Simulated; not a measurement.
Computed with DFT PBE, scalar-relativistic, plane waves, PAW. All cells share a 420 eV cutoff and Γ-centred k meshes spaced at most about 0.3 Å⁻¹ (about 0.25 or finer for metals, 2π included). No spin polarisation.

All energies are static (0 K, no zero-point motion).

Question: Which of these relaxed structures of Si2Te4S is the lowest in energy?
A. Space group I4/m (No. 87), tetragonal, a = 7.776 Å, c = 6.783 Å. Around Si lie 4 Te at 2.65 Å; around Te lie 2 Si at 2.65 Å and 1 S at 2.81 Å; around S lie 4 Te at 2.81 Å.
B. Space group P2/m (No. 10), monoclinic, a = 6.944 Å, b = 3.889 Å, c = 7.048 Å, β = 106.2°. Around Si on its first site lie 6 Te at 2.76–2.78 Å; Si on its second site has 6 Te at 2.79–2.83 Å; around Te on its first site lie 3 Si at 2.78–2.79 Å and 1 S at 2.82 Å; S has 6 Te at 2.82–2.97 Å; 1 more site not described.

Answer: B. The other, A, lies 50 meV/atom higher. Counting Si or Te atoms around S (for each partner element, those within 1.25 times its shortest distance or 1.15 times the sum of covalent radii, where it is the nearest in units of that sum or under 1.3): B has S 6; A has S 4. Both come from invented guesses. The lowest form computed isn't among them: it has space group C2/m (No. 12), 27.1 Å³/atom and lies 17 meV/atom below the best shown. Even the lowest of the cells shown lies +0.14 eV/atom against the elements.

These runs have no spin–orbit coupling, which can matter for Te. Cells relaxed within their symmetry can be saddle points. Some structure types and database cells were kept out of the candidates from the start, so a known form may be missing.
